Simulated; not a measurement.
## Ti₂P (CdCl2 type) from its elements: all-electron against pseudopotential results

```
CELL_PARAMETERS angstrom
1.79598 -1.03691 4.42093
0.00000 2.07382 4.42093
-1.79598 -1.03691 4.42093
ATOMIC_POSITIONS crystal
P 0.00000 0.00000 0.00000
Ti 0.24206 0.24206 0.24206
Ti 0.75794 0.75794 0.75794
```

The cell comes from a relaxation on PAW files under the same functional, begun from a prototype that needn't be the stable phase.

Computed with an electronic-structure code; functional r²SCAN, scalar-relativistic. Settings: a Γ-centred 13×13×13 k mesh, Fermi–Dirac smearing of 0.05 eV, no spin polarisation. Methods: LAPW: all electrons, basis error target 0.5 meV/atom; PAW: frozen-core files, cutoff 500 eV.

The elements are taken as P black P, Ti hcp, each relaxed on PAW files under the same functional and computed by the same method as the compound; zero-point and thermal terms are left out. The functional lacks long-range dispersion, which matters for the layered or molecular reference states.

The PAW files were made under PBE.

Give the formation energy by each method, with the residual pressure at this cell and the LAPW gap.



```tsv
method	ΔE(formation) (eV/atom)	P at this cell (GPa)	gap (eV)
LAPW	-0.796	-0.06	0.00
PAW	-0.796	-0.02	–
```

Give the LAPW value for one formula unit in kJ/mol.

-0.796 eV/atom × 3 atoms × 96.485 kJ/(mol·eV) = -230.4 kJ/mol, at zero temperature and without zero-point motion.

What Bader charges does the PAW density give?

P1 -2.06 e, Ti2 +1.03 e.

Timing: of two timed runs behind this (inputs of 3 atoms), the shorter took 76 s of wall time and the longer 2 min, on one thread of Arm Neoverse V1. Launch command: `dft run input.yaml --threads 1 --pin off --max-ram 3072MiB --backend cpu --events-out ev --progress --plain --runs-dir out`. The hosts were shared, and the program was a development build.
